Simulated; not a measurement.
Input deck for the program, then the block of the output on the nuclei.

The cell is a structure deposited in the COD, ions relaxed with PBE at fixed cell.

```yaml
crystal:
  lattice:
    - [-4.81, 4.81, 2.45]
    - [4.81, -4.81, 2.45]
    - [4.81, 4.81, -2.45]
  atoms:
    - { symbol: Si, position: [0.75, 0.75, 0.0] }
    - { symbol: Si, position: [0.25, 0.25, 0.0] }
    - { symbol: Si, position: [0.1673891741, 0.6673891741, 0.8347783482] }
    - { symbol: Si, position: [0.6673891741, 0.8326108259, 0.5] }
    - { symbol: Si, position: [0.8326108259, 0.3326108259, 0.1652216518] }
    - { symbol: Si, position: [0.3326108259, 0.1673891741, 0.5] }
    - { symbol: Mo, position: [0.25, 0.75, 0.5] }
    - { symbol: Mo, position: [0.75, 0.25, 0.5] }
    - { symbol: Mo, position: [0.7240417369, 0.5766542782, 0.3006960151] }
    - { symbol: Mo, position: [0.5766542782, 0.2759582631, 0.8526125413] }
    - { symbol: Mo, position: [0.2759582631, 0.4233457218, 0.6993039849] }
    - { symbol: Mo, position: [0.4233457218, 0.7240417369, 0.1473874587] }
    - { symbol: Mo, position: [0.7759582631, 0.0766542782, 0.8526125413] }
    - { symbol: Mo, position: [0.9233457218, 0.7759582631, 0.6993039849] }
    - { symbol: Mo, position: [0.2240417369, 0.9233457218, 0.1473874587] }
    - { symbol: Mo, position: [0.0766542782, 0.2240417369, 0.3006960151] }
kpoints:
  mp_grid: { grid: [8, 8, 8] }
scf:
  occupations: { method: fermi_dirac, width: 0.05 }
hamiltonian:
  xc: r2scan
  pseudopotentials: { kind: paw }
output:
  forces: true
  stress: true
  populations: true
  efg: { quadrupole_moments_barn: { Mo: -0.022 }, contact_densities: true }
```

```sh
dft run input.yaml --threads 4 --pin off --max-ram 8192MiB --backend cpu --events-out ev --progress --plain --runs-dir out
```

Of the output, the block on the nuclei alone is shown; the set-up, the SCF iterations, energies, forces and stress are cut. One atom of each set with nearly equal values is shown.

```
--- PAW observables at the nuclei: V_zz in 10²¹ V/m², potentials from the cell's mean, atoms counted from 1 ---
  atom   1  Si V_zz =    +3.398501   η = 0.0000   by run symmetry: allowed
            electrostatic potential = -1370.980837 V   contact ρ = 12786.784306 e/Å³
  atom   3  Si V_zz =    +3.940773   η = 0.3688   by run symmetry: allowed
            electrostatic potential = -1371.004537 V   contact ρ = 12787.524844 e/Å³
  atom   7  Mo V_zz =    +2.250826   η = 0.0000   by run symmetry: allowed   C_q = -1.1973 MHz
            electrostatic potential = -6360.070362 V   contact ρ = 594839.730932 e/Å³
  atom   9  Mo V_zz =    +4.814451   η = 0.6763   by run symmetry: allowed   C_q = -2.5611 MHz
            electrostatic potential = -6359.817932 V   contact ρ = 594830.434104 e/Å³
```

The run took 39 s of wall time (2.4 min of CPU time) and 2.3 GiB at its peak, on 4 threads of Intel Xeon Platinum 8375C CPU @ 2.90GHz (Ice Lake) (x86_64; 16 cores open to the job, memory cap 8.0 GiB, no GPU), a shared host with a load of 0.3 a core.

The run finds no gap above 0.1 eV (a metal, or nearly one), so the gradients can move by 10 % or more with the k-mesh. Without spin–orbit coupling (the program notes it for Mo) the gradients can shift by some per cent, and by up to a factor of two, as the program warns.
